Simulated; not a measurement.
What DFT gives for SrNiS₂

```
CELL_PARAMETERS angstrom
4.27234 -0.00778 0.00964
-0.00778 4.29580 0.02391
0.01936 0.04800 8.44370
ATOMIC_POSITIONS crystal
S 0.78593 0.27262 0.50896
S 0.22652 0.75553 0.51442
S 0.24620 0.21275 0.16011
S 0.77730 0.71284 0.84590
Sr 0.24689 0.24338 0.79435
Sr 0.73523 0.81400 0.19379
Ni 0.23427 0.24438 0.42068
Ni 0.78652 0.74750 0.57349
```

The numbers come from plane-wave PAW DFT: r2SCAN, no spin polarisation, 500 eV, 4×4×2 (shifted by 0.5, 0.5, 0 steps) k points, fermi-dirac occupations (width 0.1 eV). Nothing was relaxed.

Formation energy: -1.20 eV an atom against the elements' usual phases (free molecules for gases, crystals otherwise, with no correction for O₂ or N₂), so it is bound against them; other compounds may still compete. Relaxing would lower it.
Forces: The largest is on S2: 4.57 eV/Å, components (4.19, -0.06, -1.82). It makes 171° with the line to a nearest neighbour, Ni8 at 1.94 Å, pointing away from it.
Electronic structure: Counting bands on this mesh leaves a gap of 0.15 eV, but it is narrow, so a finer mesh and a narrower smearing would have to settle it.
Stress: The pressure is 7.5 GPa (compression positive), so with the atoms held at these fractions the cell would first expand; the forces are large, so a full relaxation may end otherwise. The principal stresses 4.1, 4.8, 13.6 GPa differ, so its shape would change too.

Origin: a cell with some sites substituted, so it need not be a known compound. Caveats: no spin polarisation, so a magnetic state may lie lower; the k mesh is coarse if the cell is a metal; atoms or cell far from equilibrium; the gap is not wide against the smearing.

Time and hardware: the run behind this (8 atoms in its input) took 42 s of wall time on one thread (processor not recorded). The program was a development build.
